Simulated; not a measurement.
input.yaml

```yaml
crystal:
  lattice:
    - [-2.173814087, 1.7889085554, 1.5935800176]
    - [1.7889085554, -2.173814087, 1.5935800176]
    - [4.0122559002, 4.0122559002, -2.2985352036]
  atoms:
    - { symbol: Mg, position: [0.958414431, 0.041585569, 1.0] }
    - { symbol: Mg, position: [0.791585569, 0.208414431, 0.5] }
hamiltonian:
  xc: revpbe
  pseudopotentials:
    kind: paw
    paw:
      Mg: "pseudopotentials/Mg.paw"
basis:
  ecutwfc: 420
  fft_grid_basis: typed
kpoints:
  mp_grid: { grid: [21, 21, 10], shift: [0, 0, 0] }
magnetization:
  spin_polarized: false
scf:
  occupations: { method: fermi_dirac, width: 0.1 }
output:
  stress: true
```

Terminal output

```
Engine: dft, aarch64-unknown-linux-gnu
Pseudopotentials: kind: paw
Pseudopotential: Mg, paw, valence charge 10, recommended cutoff 420 eV (normal) 
Functional definition: revPBE
  parameter kappa = 1.245
  parameter beta = 0.06672455060314922
  exchange = pbe_x(kappa = kappa, mu = beta*pi^2/3)
  correlation = pbe_c(beta = beta)
Crystal: 2 atoms, lattice volume = 47.168 Å³
Basis set: ecut = 420 eV, 941 PW (Γ)
Bands: 14, of which v1, the nominal top of the filled ones, is band 10 counted from 1 (9 counted from 0)
Symmetry: 4 space group operations
Space group: C2/c (ITA 15), of the structure as read, at distance tolerance 3.6e-5 Å
k-points: 1166 of 4410
Non-local potential: Mg, projectors of the file, l = 0: 3, l = 1: 2, l = 2: 1
PAW form: soft (Blöchl's): semilocal exchange-correlation on the pseudo side does not see the compensation charge
PAW frozen core: Mg, regenerated for the run's functional, and the local potential with it (the file was generated under x = pbe(κ = 0.804, μ = 0.2195149727645171), c = pbe(β = 0.06672455060314922))
PAW one-centre angular grid: Mg, 110 points (default); XC on 64 Gauss nodes
Initial density: superposition of atomic densities (neutral atoms: chi_scale 0, normalization atom), corrected by the library's trained network
Initial wavefunctions: pseudopotential atomic-orbital guess
Functional: x = revpbe(κ = 1.245, μ = 0.2195149727645171), c = pbe(β = 0.06672455060314922)
SCF iter   1: F=—  HF=-3851.698552 eV  |F-HF|=—  |Δ(HF+E_count)|=         —  Δρ=2.39e-3  dr2=1.18e-3  ethr=1.77e-3  ⟨swp⟩=5.0  Hψ=81030  notcnv=0
SCF iter   2: F=—  HF=-3851.697633 eV  |F-HF|=—  |Δ(HF+E_count)|=   9.20e-4  Δρ=9.32e-4  dr2=3.11e-4  ethr=5.89e-6  ⟨swp⟩=2.0  Hψ=36760  notcnv=0
SCF iter   3: F=—  HF=-3851.697712 eV  |F-HF|=—  |Δ(HF+E_count)|=   7.92e-5  Δρ=3.04e-4  dr2=3.68e-5  ethr=1.55e-6  ⟨swp⟩=1.1  Hψ=16618  notcnv=0
SCF iter   4: F=—  HF=-3851.697727 eV  |F-HF|=—  |Δ(HF+E_count)|=   1.50e-5  Δρ=1.25e-5  dr2=2.13e-8  ethr=1.84e-7  ⟨swp⟩=2.0  Hψ=20295  notcnv=0
iter 5 did not close the SCF: its close was put off for the readings that it lacked (scf_convergence_deferred on its scf_iter line)
SCF iter   5: F=-3851.697727 eV  HF=-3851.697727 eV  |F-HF|=1.37e-10  |Δ(HF+E_count)|=   2.06e-8  Δρ=1.82e-6  dr2=7.87e-10  ethr=1.07e-10  ⟨swp⟩=2.0  Hψ=28527  notcnv=0
SCF iter   6: F=-3851.697727 eV  HF=-3851.697727 eV  |F-HF|=4.55e-13  |Δ(HF+E_count)|=  3.51e-10  Δρ=6.86e-8  dr2=7.82e-13  ethr=3.93e-12  ⟨swp⟩=1.0  Hψ=49033  notcnv=0
SCF 1 converged in 6 iterations: F = -3851.697727 eV  dr2 = 7.82e-13
SCF converged after 6 iterations
Free energy (F): -3851.697727 eV
Harris-Foulkes:  -3851.697727 eV  (|F-HF|=4.55e-13)
Internal energy: -3851.671222 eV  (E = F + TS)
E sigma→0 (E₀):  -3851.684474 eV
Entropy (-TS):   -0.026505 eV (-13.253 meV/atom)
Fermi energy:    5.533109 eV
--- Per-component energies (eV) ---
  E_band       = -718.309659
  E_kinetic    = 148.985839
  E_local      = -3262.209553  (includes V_loc(G=0)·N_el)
  E_nonlocal   = 191.290413
  E_hartree    = 1165.873993
  E_xc         = -56.667851
  E_vxc        = -72.871782  (∫ρ·V_xc dr)
  E_paw        = -588.737123  (= ΣΔE_a)
  E_vpaw       = -55.252587  (= ΣTr[D̂ρ^β])
  E_aug_tail   = -0.000010  (compensation charges beyond the density's cutoff)
  E_ewald      = -1450.170203
  E_core_change = -0.036727  (= ΣΔE_core)
  E_smearing   = -0.026505  (= −TS)
  E_closure    = 0.000000  (closes the sum)
  Σ components = -3851.697727   (vs F -3851.697727, Δ=0.00e0)
--- Stress (GPa, compression-positive) ---
        0.066470       0.213822       0.005669
        0.213822       0.066470       0.005669
        0.005669       0.005669      -0.108574
  P = ⅓ Tr σ = 0.0081 GPa (0.081 kbar)
```

The revPBE equation of state behind this (2 atoms in its input) took 16 s on 2 threads (processor not recorded). The program was a development build.
